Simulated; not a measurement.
An ordered 8-atom cell of AlB₃P₄ on the zincblende lattice (P-43m), relaxed with r2SCAN. The symmetry is P-43m (No. 215, cubic); a = 4.803 Å in the conventional setting, 13.85 Å³ an atom. B is surrounded by 4 P at 2.04 Å; P is surrounded by 3 B at 2.04 Å and 1 Al at 2.23 Å; Al is surrounded by 4 P at 2.23 Å.

```cif
data_structure
_symmetry_space_group_name_H-M 'P 1'
_symmetry_Int_Tables_number 1
_cell_length_a 4.8031
_cell_length_b 4.8031
_cell_length_c 4.8031
_cell_angle_alpha 90.000
_cell_angle_beta 90.000
_cell_angle_gamma 90.000
_cell_volume 110.81
loop_
_atom_site_label
_atom_site_type_symbol
_atom_site_fract_x
_atom_site_fract_y
_atom_site_fract_z
_atom_site_occupancy
B1 B 0.50000 0.00000 0.00000 1
P1 P 0.76786 0.23214 0.23214 1
B2 B 0.00000 0.50000 0.00000 1
P2 P 0.23214 0.76786 0.23214 1
B3 B 0.00000 0.00000 0.50000 1
P3 P 0.23214 0.23214 0.76786 1
Al1 Al 0.50000 0.50000 0.50000 1
P4 P 0.76786 0.76786 0.76786 1
```

4 runs of a PAW code on this cell differ in the functional (and in the settings that go with it). Levels are in eV from each run's valence top; v1 is the last filled band, c1 the first empty one.

Run A, mean stress -1.1 GPa (compression positive):
```tsv
point	v4	v3	v2	v1	c1	c2
Γ	-4.15	0.00	0.00	0.00	1.74	1.85
X	-3.38	-3.38	-1.87	-1.87	2.22	2.47
M	-3.04	-2.21	-1.37	-1.37	3.89	3.89
R	-2.10	-1.02	-1.02	-1.02	3.13	3.13
```

Run B, mean stress 0.0 GPa (compression positive):
```tsv
point	v4	v3	v2	v1	c1	c2
Γ	-3.99	0.00	0.00	0.00	1.22	1.37
X	-3.29	-3.29	-1.81	-1.81	1.67	1.93
M	-2.96	-2.15	-1.32	-1.32	3.26	3.26
R	-2.04	-0.97	-0.97	-0.97	2.54	2.54
```

Run C, mean stress +1.1 GPa (compression positive):
```tsv
point	v4	v3	v2	v1	c1	c2
Γ	-3.78	0.00	0.00	0.00	1.01	1.14
X	-3.13	-3.13	-1.71	-1.71	1.45	1.72
M	-2.82	-2.06	-1.23	-1.23	2.98	2.98
R	-1.95	-0.89	-0.89	-0.89	2.27	2.27
```

Run D, mean stress -1.2 GPa (compression positive):
```tsv
point	v4	v3	v2	v1	c1	c2
Γ	-4.19	0.00	0.00	0.00	2.43	2.53
X	-3.43	-3.43	-1.91	-1.91	2.90	3.15
M	-3.07	-2.24	-1.40	-1.40	4.59	4.59
R	-2.13	-1.04	-1.04	-1.04	3.82	3.82
```

Question: Match the runs to PBE, r2SCAN, HSE06, PBE0.

Answer: A is HSE06, B is r2SCAN, C is PBE, D is PBE0. In order of the gap: PBE 0.98, r2SCAN 1.19, HSE06 1.68, PBE0 2.36 eV. The stress vanishes for r2SCAN, which relaxed the cell.

Spin-unpolarised throughout. Whether this structure exists isn't addressed.

The stress of a hybrid is loosely converged in these runs.

The meshes of the hybrids are coarse, so their gaps aren't converged to the digits shown.

Wall times with 8 atoms in the input: PBE band structure, 3.9 s; r2SCAN single point, 4.6 s; PBE relaxation, 11 s; r2SCAN relaxation, 13 s; PBE0 single point, 40 s; HSE06 single point, 40 s. They ran on 4 threads of Arm Neoverse V1. Launch command: `dft run input.yaml --threads 4 --pin off --max-ram 6451MiB --backend cpu --events-out ev --progress --plain --runs-dir out`. This isn't a like-for-like benchmark. The hosts were shared, and the program was a development build.
